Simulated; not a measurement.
## Two runs on RbAu

The structure comes from a relaxation in the same program, started in the L11 type. Whether it is a known phase or the ground state wasn't checked. The listed cell was then made from it by scaling, straining or moving an atom.

First run: DFT, r2SCAN, all-electron LAPW, scalar-relativistic.

Command: `dft run input.yaml --threads 1 --pin off --max-ram 2048MiB --backend cpu --events-out ev --progress --plain --runs-dir out` The run took 110 s on 1 thread of Intel(R) Xeon(R) Processor @ 2.50GHz (Skylake/Cascade Lake), with other jobs on the host, peak memory 0.78 GiB.

```yaml
crystal:
  lattice:
    - [2.4702874093, -1.4262211007, 4.0655291755]
    - [0.0, 2.8524422014, 4.0655291755]
    - [-2.4702874093, -1.4262211007, 4.0655291755]
  atoms:
    - { symbol: Au, position: [0.0, 0.0, 0.0] }
    - { symbol: Rb, position: [0.5, 0.5, 0.5] }
kpoints:
  mp_grid: { grid: [12, 12, 12] }
scf:
  occupations: { method: fermi_dirac, width: 0.05 }
hamiltonian:
  xc: r2scan
  pseudopotentials: { kind: all_electron, lapw: { basis_error: 0.001 } }
output:
  forces: true
  stress: true
  eigenvalues: true
```

Result: converged; pressure -0.22 GPa; gap on the k mesh 2.51 eV; 8 SCF iterations.

Spin–orbit coupling is left out, though it moves levels of the heavy atoms by tenths of an eV or more.

A second run of a changed input logged this at its end:

```
Error: YAML parse error: error: line 20 column 3: unknown field `eigenvaluess`, expected one of write_density, write_potential, write_potential_components, volumetric_format, write_bands, fatbands, populations, hubbard, elf, band_densities, bader, dos, optics, efg, charged_corrections, wannier, polarization, topological_invariants, transmission, current_voltage, crpa, pair_interaction, rpa_energy, embedding, core_levels, xc_energy_on_converged_density, boltztrap, local_orbitals, orbitals, eigenstates, states_by_energy, atomic_orbital_hamiltonian, active_space, given_orbital_levels, support_matrices, forces, stress, cutoff_correction, eigenvalues, band_residual_tolerance, publish_guard_bands
  --> <input>:20:3
   |
18 |   forces: true
19 |   stress: true
20 |   eigenvaluess: true
   |   ^ unknown field `eigenvaluess`, expected one of write_density, write_potential, write_potential_components, volumetric_format, write_bands, fatbands, populations, hubbard, elf, band_densities, bader, dos, optics, efg, charged_corrections, wannier, polarization, topological_invariants, transmission, current_voltage, crpa, pair_interaction, rpa_energy, embedding, core_levels, xc_energy_on_converged_density, boltztrap, local_orbitals, orbitals, eigenstates, states_by_energy, atomic_orbital_hamiltonian, active_space, given_orbital_levels, support_matrices, forces, stress, cutoff_correction, eigenvalues, band_residual_tolerance, publish_guard_bands
```

What was wrong with the input?

A misspelt key, by this change (others could give a like log):
```diff
@@ -11,4 +11,5 @@
 scf:
   occupations: { method: fermi_dirac, width: 0.05 }
+  max_iter: 50
 hamiltonian:
   xc: r2scan
@@ -17,4 +18,4 @@
   forces: true
   stress: true
-  eigenvalues: true
+  eigenvaluess: true
```
